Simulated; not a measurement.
Theory: DFT PBE, scalar-relativistic, plane waves, PAW. Settings: cutoff 420 eV, Γ-centred meshes spaced at most about 0.3 Å⁻¹, and about 0.25 Å⁻¹ or finer for metals (2π included), Gaussian smearing. No spin polarisation.

All energies are static (0 K, no zero-point motion).

Problem. Order these relaxed structures of Sc₅S by energy, lowest first, with the energy over the lowest of them.
A.

Space group P4/mmm (No. 123). a = 3.314 Å, b = 3.314 Å, c = 12.025 Å, α = 90.00°, β = 90.00°, γ = 90.00°
| atom | site | symmetry | x | y | z |
| --- | --- | --- | --- | --- | --- |
| Sc | 2h | 4mm | 0.5000 | 0.5000 | 0.3079 |
| Sc | 2g | 4mm | 0.0000 | 0.0000 | 0.1270 |
| Sc | 1b | 4/mmm | 0.0000 | 0.0000 | 0.5000 |
| S | 1c | 4/mmm | 0.5000 | 0.5000 | 0.0000 |

B.

Space group I4/m (No. 87). a = 7.556 Å, b = 7.556 Å, c = 4.924 Å, α = 90.00°, β = 90.00°, γ = 90.00°
```
atom  site  symmetry       x       y       z
  Sc    8h       m.. 0.1033  0.3130  0.0000
  Sc    2b     4/m.. 0.0000  0.0000  0.5000
   S    2a     4/m.. 0.0000  0.0000  0.0000
```

Solution. B (0 meV/atom), A (87 meV/atom). Counting Sc atoms around S (those within 1.25 times the shortest such distance or 1.15 times the sum of covalent radii): B has S 6; A has S 8. Both come from invented guesses. The lowest form computed isn't among them: it has space group P-3m1 (No. 164), 23.1 Å³/atom and lies 31 meV/atom below the best shown.

A magnetic state wasn't ruled out in cells without spin, among them I4/m, P4/mmm. Cells relaxed within their symmetry can be saddle points. Some types were kept out of the candidates beforehand, so the set may lack a known form.
